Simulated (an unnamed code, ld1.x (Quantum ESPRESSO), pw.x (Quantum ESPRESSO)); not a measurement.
**From atom to crystal: TM potential for silver (Ag)**

| Item | Value |
| --- | --- |
| Element | Ag (Z = 47) |
| Generator | ld1.x (Quantum ESPRESSO) 7.5 |
| Type | norm-conserving Troullier–Martins (Kleinman–Bylander form) |
| Functional | LDA (PW92) |
| Relativity | scalar-relativistic |
| Frozen core | [Kr] |
| Valence charge | 11 |
| Reference configuration | 4d10 5s1 5p0 |
| Partial waves | 5s (bound): rc 2.10 bohr; 5p (bound, empty): rc 3.70 bohr; 4d (bound): rc 1.55 bohr |
| Local potential | all-electron potential smoothed inside 2.40 bohr (lloc = -1) |
| Core correction | a·sin(br)/r model core inside 1.30 bohr |

Atomic tests: cutoffs needed: 70 Ry and 110 Ry (the cutoffs (Ry, on a coarse ladder) from which the occupation-weighted sum of valence levels, in a spherical-Bessel basis at the reference potential, stays within 10 and 1 mRy of its value at 400 Ry); ghost test: no extra level below or beside the all-electron valence levels (s, p, d, f tested) (spherical-Bessel basis up to 400 Ry, 20 bohr box); largest excitation error: -413 meV (all-electron minus pseudo) for 4d8 5s0 5p0, out of 7 test configurations.

Crystal test: bcc Ag in pw.x 7.5, no spin, 14³ k-points, Fermi–Dirac smearing 0.01 Ry, cutoffs 135/540 Ry. The lattice is a test structure that the element need not adopt, and mesh and smearing are coarse.

pw.x input:

```
&control
  calculation='scf', prefix='x', pseudo_dir='./', outdir='./tmp', tstress=.true., disk_io='none'
/
&system
  ibrav=0, nat=1, ntyp=1, ecutwfc=135, ecutrho=540, nbnd=13,
  occupations='smearing', smearing='fd', degauss=0.01
/
&electrons
  conv_thr=1e-09, mixing_beta=0.4, electron_maxstep=70
/
ATOMIC_SPECIES
Ag 1.0 Ag.UPF
CELL_PARAMETERS angstrom
  -1.59392225 1.59392225 1.59392225
  1.59392225 -1.59392225 1.59392225
  1.59392225 1.59392225 -1.59392225
ATOMIC_POSITIONS crystal
Ag 0.0000 0.0000 0.0000
K_POINTS automatic
14 14 14 0 0 0
```

```bash
pw.x < Ag.scf.in > Ag.scf.out
```

How does the run end?

It converges; the pressure is 1.37 GPa against -0.64 GPa from all-electron LAPW. The largest radius (3.70 bohr) exceeds half the bond length (2.61 bohr), so the spheres overlap, which is one possible source of error among others. This is a poor potential for the solid. The logarithmic derivative shows an extra or strongly shifted pseudo pole above the reference energy (s near 1.55 Ry). The log shows:

```
     charge density cutoff     =     540.0000  Ry
     scf convergence threshold =      1.0E-09
     Exchange-correlation= PW
     number of k points=   104  Fermi-Dirac smearing, width (Ry)=  0.0100
     iteration #  1     ecut=   135.00 Ry     beta= 0.40
     total energy              =     -83.42316546 Ry
     estimated scf accuracy    <       0.07984988 Ry
     iteration #  2     ecut=   135.00 Ry     beta= 0.40
     total energy              =     -83.43997678 Ry
     estimated scf accuracy    <       0.00055209 Ry
     iteration #  3     ecut=   135.00 Ry     beta= 0.40
     total energy              =     -83.43996477 Ry
     estimated scf accuracy    <       0.00019078 Ry
     iteration #  4     ecut=   135.00 Ry     beta= 0.40
     total energy              =     -83.43997091 Ry
     estimated scf accuracy    <       0.00000443 Ry
     iteration #  5     ecut=   135.00 Ry     beta= 0.40
     total energy              =     -83.43997093 Ry
     estimated scf accuracy    <       0.00000038 Ry
     iteration #  6     ecut=   135.00 Ry     beta= 0.40
     total energy              =     -83.43997102 Ry
     estimated scf accuracy    <       0.00000028 Ry
     iteration #  7     ecut=   135.00 Ry     beta= 0.40
     total energy              =     -83.43997106 Ry
     estimated scf accuracy    <          6.0E-09 Ry
     iteration #  8     ecut=   135.00 Ry     beta= 0.40
     the Fermi energy is    13.7488 ev
!    total energy              =     -83.43997106 Ry
     estimated scf accuracy    <          5.4E-10 Ry
     smearing contrib. (-TS)   =      -0.00167700 Ry
     The total energy is F=E-TS. E is the sum of the following terms:
     one-electron contribution =       0.35668396 Ry
     hartree contribution      =      12.34729949 Ry
     xc contribution           =     -23.04532180 Ry
     ewald contribution        =     -73.09695570 Ry
     convergence has been achieved in   8 iterations
          total   stress  (Ry/bohr**3)                   (kbar)     P=       13.69
     Message from routine punch:
     Nothing written, as per user request (disk_io='none')
```

One of the runs behind this needed 1.8 s of wall time on one thread of Arm Neoverse V1. The machine was shared, so the time is rough.
